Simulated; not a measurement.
**Cd4Te3Se: a trial structure relaxed**

Aim: relax a trial structure of Cd4Te3Se and see where it ends, then test the end with a random kick.

Method: DFT PBE, scalar-relativistic, plane waves, PAW.

### 1 Starting point

It takes space group P-43m (No. 215, cubic). Conventional cell: a = 6.515 Å, b = 6.515 Å, c = 6.515 Å, α = 90.00°, β = 90.00°, γ = 90.00°. Cd (site symmetry 3m) has 1 Se at 2.72 Å and 3 Te at 2.86 Å in its first shell of neighbours. Te (site symmetry -42m) is surrounded by 4 Cd at 2.86 Å. Se (site symmetry -43m) has 4 Cd at 2.72 Å in its first shell of neighbours.

As a file:

```
CELL_PARAMETERS angstrom
6.51514 0.00000 0.00000
0.00000 6.51514 0.00000
0.00000 0.00000 6.51514
ATOMIC_POSITIONS crystal
Cd 0.25871 0.74129 0.25871
Cd 0.25871 0.25871 0.74129
Cd 0.74129 0.74129 0.74129
Cd 0.74129 0.25871 0.25871
Te 0.50000 0.00000 0.00000
Te 0.00000 0.00000 0.50000
Te 0.00000 0.50000 0.00000
Se 0.50000 0.50000 0.50000
```

The start is the relaxed end of an invented cell (made as: elements ordered on the sites of the CdSe type, Se/Te on Se (P-43m, No. 215)), taken up again for a closer look.

### 2 A first look at the guess

File input.yaml:

```yaml
crystal:
  lattice:
    - [6.5151397, 0.0, 0.0]
    - [0.0, 6.5151397, 0.0]
    - [0.0, 0.0, 6.5151397]
  atoms:
    - { symbol: Cd, position: [0.258711, 0.741289, 0.258711] }
    - { symbol: Cd, position: [0.258711, 0.258711, 0.741289] }
    - { symbol: Cd, position: [0.741289, 0.741289, 0.741289] }
    - { symbol: Cd, position: [0.741289, 0.258711, 0.258711] }
    - { symbol: Te, position: [0.5, 0.0, 0.0] }
    - { symbol: Te, position: [0.0, 0.0, 0.5] }
    - { symbol: Te, position: [0.0, 0.5, 0.0] }
    - { symbol: Se, position: [0.5, 0.5, 0.5] }
basis:
  ecutwfc: 420
kpoints:
  mp_grid: { grid: [4, 4, 4] }
hamiltonian:
  xc: pbe
scf:
  occupations: { method: gaussian, width: 0.1 }
  lower_state_search: "off"
output:
  forces: true
  stress: true
  eigenvalues: true
```

Started as:

```
dft run input.yaml --threads 4 --pin off --max-ram 8192MiB --backend cpu --events-out ev --progress --plain --runs-dir out
```

What it wrote, cut to the lines that bear on the results:

```text
[...]
SCF converged after 8 iterations
Free energy (F): -59430.730449 eV
[...]
E sigma→0 (E₀):  -59430.730444 eV
Entropy (-TS):   -0.000010 eV (-0.001 meV/atom)
Fermi energy:    6.906748 eV
[...]
--- Forces (eV/Å), atoms counted from 1 ---
  atom   1  Cd    -0.00416840     0.00416840    -0.00416840
  atom   2  Cd    -0.00416840    -0.00416840     0.00416840
  atom   3  Cd     0.00416840     0.00416840     0.00416840
  atom   4  Cd     0.00416840    -0.00416840    -0.00416840
  atom   5  Te    -0.00000000     0.00000000    -0.00000000
  atom   6  Te    -0.00000000     0.00000000    -0.00000000
  atom   7  Te    -0.00000000     0.00000000     0.00000000
  atom   8  Se    -0.00000000     0.00000000     0.00000000
[...]
--- Stress (GPa, compression-positive) ---
       -0.033387      -0.000000      -0.000000
        0.000000      -0.033387      -0.000000
       -0.000000      -0.000000      -0.033387
  P = ⅓ Tr σ = -0.0334 GPa (-0.334 kbar)
--- Band table (eV; the first three rows and the last of 10) ---
[...]
```

Wall time 3.1 s (4 threads of Intel Xeon Platinum 8488C (Sapphire Rapids), shared host); peak memory 0.88 GiB.

The probe gives pressure 0.0 GPa, largest force 0.01 eV/Å, gap on this mesh 0.48 eV. The coarse relaxation is skipped.

### 3 Final relaxation

input.yaml: that of step 2 with these lines changed.

```diff
@@ -17,3 +17,3 @@
 kpoints:
-  mp_grid: { grid: [4, 4, 4] }
+  mp_grid: { grid: [6, 6, 6] }
 hamiltonian:
@@ -21,4 +21,3 @@
 scf:
-  occupations: { method: gaussian, width: 0.1 }
-  lower_state_search: "off"
+  occupations: { method: gaussian, width: 0.02 }
 output:
@@ -27 +26,6 @@
   eigenvalues: true
+relax:
+  adjacent_minimum: "off"
+  f_tol: 0.01
+  max_steps: 80
+  cell: { stress_tol: 0.05 }
```

Started as:

```
dft run input.yaml --threads 4 --pin off --max-ram 8192MiB --backend cpu --events-out ev --progress --plain --runs-dir out
```

What it wrote, cut to the lines that bear on the results:

```text
Warning: RAYON_NUM_THREADS=4 ignored (pool sized by the plan → 4); use --threads N
[...]
Pseudopotentials: kind: paw
Pseudopotential: Cd, paw, valence charge 20, recommended cutoff 420 eV (normal), Cd.paw
Pseudopotential: Te, paw, valence charge 16, recommended cutoff 420 eV (normal), Te.paw
Pseudopotential: Se, paw, valence charge 16, recommended cutoff 420 eV (normal), Se.paw
Functional definition: PBE
[...]
Crystal: 8 atoms, lattice volume = 276.548 Å³
Basis set: ecut = 420 eV, 5449 PW (Γ), exchange–correlation on 90×90×90 points (8 copies of the dense FFT grid, shifted against one another)
Bands: 87, of which v1, the nominal top of the filled ones, is band 72 counted from 1 (71 counted from 0)
Symmetry: 24 space group operations
Space group: P-43m (ITA 215), of the structure as read, at distance tolerance 6.5e-5 Å
k-points: 20 of 216 (time reversal used)
[...]
       -0.000000      -0.000000      -0.029892
  P = ⅓ Tr σ = -0.0299 GPa (-0.299 kbar)
--- Band table (eV; the first three rows and the last of 20) ---
[...]
--- Relaxed structure (1 steps of the walk, 1 accepted, 1 SCFs on fresh bases) ---
  F+E_penalty+E_count = -59430.73619085 eV   max|allowed force component| = 3.437e-3 eV/Å   (the final SCF, on the basis selected at the relaxed cell)
  cell:  # Å, volume = 276.5484 Å³
    - [6.5151397, 0.0, 0.0]
    - [0.0, 6.5151397, 0.0]
    - [0.0, 0.0, 6.5151397]
  atoms:
    - { symbol: Cd, position: [0.258711, 0.7412889999999999, 0.258711] }
    - { symbol: Cd, position: [0.258711, 0.258711, 0.7412889999999999] }
    - { symbol: Cd, position: [0.7412889999999999, 0.7412889999999999, 0.7412889999999999] }
    - { symbol: Cd, position: [0.7412889999999999, 0.258711, 0.258711] }
    - { symbol: Te, position: [0.49999999999999994, 0.0, 0.0] }
    - { symbol: Te, position: [0.0, 0.0, 0.49999999999999994] }
    - { symbol: Te, position: [0.0, 0.49999999999999994, 0.0] }
    - { symbol: Se, position: [0.49999999999999994, 0.49999999999999994, 0.49999999999999994] }
```

Wall time 16 s (4 threads of Intel Xeon Platinum 8488C (Sapphire Rapids), shared host); peak memory 1 GiB.

Relaxation path:

| step | energy from step 1 (eV/cell) | largest force component (eV/Å) | pressure (GPa) | volume (Å³) |
| --- | --- | --- | --- | --- |
| 1 | 0.0000 | 0.0034 | -0.03 | 276.55 |
| 2 | 0.0000 | 0.0034 | -0.03 | 276.55 |

Step 1 is the start. Step 2 repeats the geometry before it on a plane-wave basis chosen anew for that cell, so its energy need not be comparable with the rows above.

|  | before | after | change |
| --- | --- | --- | --- |
| a (Å) | 6.515 | 6.515 | 0.0 % |
| b (Å) | 6.515 | 6.515 | 0.0 % |
| c (Å) | 6.515 | 6.515 | 0.0 % |
| volume (Å³/atom) | 34.57 | 34.57 | 0.0 % |
| shortest distance (Å) | 2.723 | 2.723 | 0.0 % |
| space group (0.01 Å) | P-43m | P-43m | same |

The run keeps the 24 symmetry operations of the start, so it could not have lowered the symmetry.

### 4 Changed: symmetry.detect false, mp_grid.grid [2, 2, 2]

input.yaml: that of step 3 with these lines changed.

```diff
@@ -14,2 +14,3 @@
     - { symbol: Se, position: [0.5, 0.5, 0.5] }
+  symmetry: { detect: false }
 basis:
@@ -17,3 +18,3 @@
 kpoints:
-  mp_grid: { grid: [6, 6, 6] }
+  mp_grid: { grid: [2, 2, 2] }
 hamiltonian:
@@ -24,8 +25,3 @@
   forces: true
+  eigenvalues: true
   stress: true
-  eigenvalues: true
-relax:
-  adjacent_minimum: "off"
-  f_tol: 0.01
-  max_steps: 80
-  cell: { stress_tol: 0.05 }
```

Started as:

```
dft run input.yaml --threads 4 --pin off --max-ram 8192MiB --backend cpu --events-out ev --progress --plain --runs-dir out
```

What it wrote, cut to the lines that bear on the results:

```text
Warning: RAYON_NUM_THREADS=4 ignored (pool sized by the plan → 4); use --threads N
[...]
Pseudopotentials: kind: paw
Pseudopotential: Cd, paw, valence charge 20, recommended cutoff 420 eV (normal), Cd.paw
Pseudopotential: Te, paw, valence charge 16, recommended cutoff 420 eV (normal), Te.paw
Pseudopotential: Se, paw, valence charge 16, recommended cutoff 420 eV (normal), Se.paw
Functional definition: PBE
[...]
Crystal: 8 atoms, lattice volume = 276.548 Å³
Basis set: ecut = 420 eV, 5449 PW (Γ), exchange–correlation on 90×90×90 points (8 copies of the dense FFT grid, shifted against one another)
Bands: 87, of which v1, the nominal top of the filled ones, is band 72 counted from 1 (71 counted from 0)
Symmetry: 1 space group operations
k-points: 8
[...]
SCF iter   1: F=—  HF=-59430.478168 eV  |F-HF|=—  |Δ(HF+E_count)|=         —  Δρ=6.63e-4  dr2=3.21e-3  ethr=1.77e-3  ⟨swp⟩=6.5  Hψ=2585  notcnv=0  defer=5
[...]
SCF iter   7: F=-59430.480447 eV  HF=-59430.480447 eV  |F-HF|=7.77e-8  |Δ(HF+E_count)|=   8.73e-7  Δρ=3.73e-6  dr2=7.69e-8  ethr=6.94e-11  ⟨swp⟩=10.1  Hψ=2790  notcnv=0
[...]
SCF converged after 7 iterations
Free energy (F): -59430.480447 eV
[...]
E sigma→0 (E₀):  -59430.480447 eV
Fermi energy:    6.916710 eV
[...]
--- Forces (eV/Å), atoms counted from 1 ---
  atom   1  Cd    -0.01024458     0.01024330    -0.01024603
  atom   2  Cd    -0.01024460    -0.01024455     0.01024385
  atom   3  Cd     0.01024752     0.01024404     0.01024495
  atom   4  Cd     0.01024536    -0.01024686    -0.01024729
  atom   5  Te    -0.00000046     0.00000124     0.00000119
  atom   6  Te    -0.00000033     0.00000075     0.00000052
  atom   7  Te    -0.00000025     0.00000065     0.00000015
  atom   8  Se     0.00000192    -0.00000224    -0.00000126
[...]
--- Stress (GPa, compression-positive) ---
        0.114963      -0.000002      -0.000002
       -0.000002       0.114963       0.000001
       -0.000002       0.000001       0.114964
  P = ⅓ Tr σ = 0.1150 GPa (1.150 kbar)
--- Band table (eV; the first three rows and the last of 8) ---
[...]
```

Wall time 1.9 s (4 threads of Intel Xeon Platinum 8488C (Sapphire Rapids), shared host); peak memory 0.89 GiB.

| run | ending | energy change | pressure (GPa) | gap (eV) | force (eV/Å) | cycles | time |
| --- | --- | --- | --- | --- | --- | --- | --- |
| step 3 | converged | 0 | 0.0 | 0.48 | 0.01 | - | 16 s |
| variant | converged | +32.0 meV/atom | 0.1 | 0.46 | 0.02 | 7 | 1.9 s |

Changing the use of symmetry and k-point mesh moves the energy by +32.0 meV/atom. The energy is not variational in the mesh, so the sign tells nothing. The other settings changed steer the path, not the converged energy, so the shift is the mesh's. These settings are too coarse to quote as the system's properties.

### 5 Reference for the kick test

input.yaml: that of step 3 with these lines changed.

```diff
@@ -17,3 +17,3 @@
 kpoints:
-  mp_grid: { grid: [6, 6, 6] }
+  mp_grid: { grid: [2, 2, 2] }
 hamiltonian:
@@ -21,3 +21,4 @@
 scf:
-  occupations: { method: gaussian, width: 0.02 }
+  occupations: { method: gaussian, width: 0.1 }
+  lower_state_search: "off"
 output:
@@ -26,6 +27 @@
   eigenvalues: true
-relax:
-  adjacent_minimum: "off"
-  f_tol: 0.01
-  max_steps: 80
-  cell: { stress_tol: 0.05 }
```

Started as:

```
dft run input.yaml --threads 4 --pin off --max-ram 8192MiB --backend cpu --events-out ev --progress --plain --runs-dir out
```

What it wrote, cut to the lines that bear on the results:

```text
[...]
SCF converged after 7 iterations
Free energy (F): -59430.480457 eV
[...]
E sigma→0 (E₀):  -59430.480394 eV
Entropy (-TS):   -0.000127 eV (-0.016 meV/atom)
Fermi energy:    6.927281 eV
[...]
--- Forces (eV/Å), atoms counted from 1 ---
  atom   1  Cd    -0.01019337     0.01019337    -0.01019337
  atom   2  Cd    -0.01019337    -0.01019337     0.01019337
  atom   3  Cd     0.01019337     0.01019337     0.01019337
  atom   4  Cd     0.01019337    -0.01019337    -0.01019337
  atom   5  Te    -0.00000000     0.00000000     0.00000000
  atom   6  Te    -0.00000000    -0.00000000     0.00000000
  atom   7  Te    -0.00000000     0.00000000    -0.00000000
  atom   8  Se    -0.00000000    -0.00000000     0.00000000
[...]
--- Stress (GPa, compression-positive) ---
        0.115359      -0.000000       0.000000
       -0.000000       0.115359       0.000000
        0.000000      -0.000000       0.115359
  P = ⅓ Tr σ = 0.1154 GPa (1.154 kbar)
--- Band table (eV) ---
[...]
```

Run time: 1.1 s. Hardware: 4 threads of Intel Xeon Platinum 8488C (Sapphire Rapids), shared host; peak memory 0.77 GiB.

The cell holds 8 atoms.

### 6 Kicked and relaxed without symmetry

Atoms are moved at random (σ = 0.05 Å a coordinate) and the cell is strained at random (σ = 1.5 % a component).

File input.yaml:

```yaml
crystal:
  lattice:
    - [6.5653203366, 0.0879585139, 0.0966820949]
    - [0.0879585139, 6.5500639362, -0.0120290853]
    - [0.0966820949, -0.0120290853, 6.5330331243]
  atoms:
    - { symbol: Cd, position: [0.2475821987, 0.7475302501, 0.2542470569] }
    - { symbol: Cd, position: [0.2541177998, 0.2534264333, 0.7406860071] }
    - { symbol: Cd, position: [0.7342976917, 0.7374559301, 0.7473465389] }
    - { symbol: Cd, position: [0.7427674658, 0.2620467325, 0.2554199876] }
    - { symbol: Te, position: [0.5031443317, 0.0036216359, 0.0023648516] }
    - { symbol: Te, position: [0.0046768334, -0.0025675425, 0.5065790351] }
    - { symbol: Te, position: [0.0105620578, 0.5081090418, -0.0071326163] }
    - { symbol: Se, position: [0.502851621, 0.4903775187, 0.5004891391] }
basis:
  ecutwfc: 420
kpoints:
  mp_grid: { grid: [2, 2, 2] }
hamiltonian:
  xc: pbe
scf:
  occupations: { method: gaussian, width: 0.1 }
  lower_state_search: "off"
output:
  forces: true
  stress: true
  eigenvalues: true
relax:
  adjacent_minimum: "off"
  f_tol: 0.025
  max_steps: 60
  cell: { stress_tol: 0.25 }
```

Started as:

```
dft run input.yaml --threads 4 --pin off --max-ram 8192MiB --backend cpu --events-out ev --progress --plain --runs-dir out
```

What it wrote, cut to the lines that bear on the results:

```text
Warning: RAYON_NUM_THREADS=4 ignored (pool sized by the plan → 4); use --threads N
[...]
Pseudopotentials: kind: paw
Pseudopotential: Cd, paw, valence charge 20, recommended cutoff 420 eV (normal), Cd.paw
Pseudopotential: Te, paw, valence charge 16, recommended cutoff 420 eV (normal), Te.paw
Pseudopotential: Se, paw, valence charge 16, recommended cutoff 420 eV (normal), Se.paw
Functional definition: PBE
[...]
Crystal: 8 atoms, lattice volume = 280.829 Å³
Basis set: ecut = 420 eV, 5471 PW (Γ), exchange–correlation on 90×90×90 points (8 copies of the dense FFT grid, shifted against one another)
Bands: 87, of which v1, the nominal top of the filled ones, is band 72 counted from 1 (71 counted from 0)
Symmetry: 1 space group operations
Space group: P1 (ITA 1), of the structure as read, at distance tolerance 6.5e-5 Å
k-points: 8
[...]
  cell:  # Å, volume = 276.9242 Å³
    - [6.521599416005586, 0.0007779631852923831, 0.004036868793360945]
    - [0.0008419777027852855, 6.517014488827668, -0.0008007810506793656]
    - [0.0041143816326802, -0.0008440113273281633, 6.51565874969987]
  atoms:
    - { symbol: Cd, position: [0.25720402750170207, 0.7427763543535499, 0.25727972578229613] }
    - { symbol: Cd, position: [0.2599035908472403, 0.25743746559242225, 0.7408961371039513] }
    - { symbol: Cd, position: [0.7409729365646751, 0.7401719531656028, 0.7422338295937212] }
    - { symbol: Cd, position: [0.7418713976199994, 0.259332532081692, 0.2592857675483432] }
    - { symbol: Te, position: [0.5010098423270413, 0.00040568318272730946, 0.0005876001478038599] }
    - { symbol: Te, position: [-0.0008074412843241535, -0.0001497497315768456, 0.5008261162864784] }
    - { symbol: Te, position: [0.0005646506596483802, 0.49916619439971804, -0.0005340966404295596] }
    - { symbol: Se, position: [0.4992809956640177, 0.5008595668558645, 0.49942492017783524] }
```

It took 9.3 s on 4 threads of Intel Xeon Platinum 8488C (Sapphire Rapids), shared host; peak memory 0.92 GiB.

Step by step:

| step | E - E(step 1) (eV/cell) | largest force component (eV/Å) | pressure (GPa) | volume (Å³) |
| --- | --- | --- | --- | --- |
| 1 | 0.0000 | 0.4270 | -0.21 | 280.83 |
| 2 | -0.0871 | 0.2841 | 0.17 | 276.33 |
| 3 | -0.1178 | 0.0094 | 0.07 | 276.92 |
| 4 | -0.1171 | 0.0096 | 0.07 | 276.92 |

Step 1 is the start. Step 4 repeats the geometry before it on a plane-wave basis chosen anew for that cell, so its energy need not be comparable with the rows above.

|  | before | after | change |
| --- | --- | --- | --- |
| a (Å) | 6.567 | 6.522 | -0.7 % |
| b (Å) | 6.551 | 6.517 | -0.5 % |
| c (Å) | 6.534 | 6.516 | -0.3 % |
| α (°) | 90.20 | 90.01 | -0.2 % |
| β (°) | 88.31 | 89.93 | +1.8 % |
| γ (°) | 88.46 | 89.99 | +1.7 % |
| volume (Å³/atom) | 35.10 | 34.62 | -1.4 % |
| shortest distance (Å) | 2.644 | 2.724 | +3.0 % |
| space group (0.01 Å) | P1 | R3 | changed |

Change from the reference: 0.0 meV/atom, +0.1 % in volume. At a tolerance of 0.1 Å, which suits this loose relaxation, its space group is P-43m.

### 7 Outcome

| quantity | value |
| --- | --- |
| symmetry at the end (tolerance 0.02 Å) | space group P-43m (No. 215) |
| conventional cell | a = 6.515 Å, b = 6.515 Å, c = 6.515 Å, α = 90.00°, β = 90.00°, γ = 90.00° |
| volume | 34.57 Å³/atom |
| energy over the elements | -0.50 eV/atom |
| gap on the mesh | 0.48 eV |

In words: The space group P-43m (No. 215) is kept, at nearly the size of the first guess. A negative formation energy is needed for stability but isn't enough; other structures and compounds were not set against it here. It survived the kick, though modes of other wave vectors, which need another repeat, weren't probed. These runs have no spin-orbit coupling; with Te it would split and shift bands.
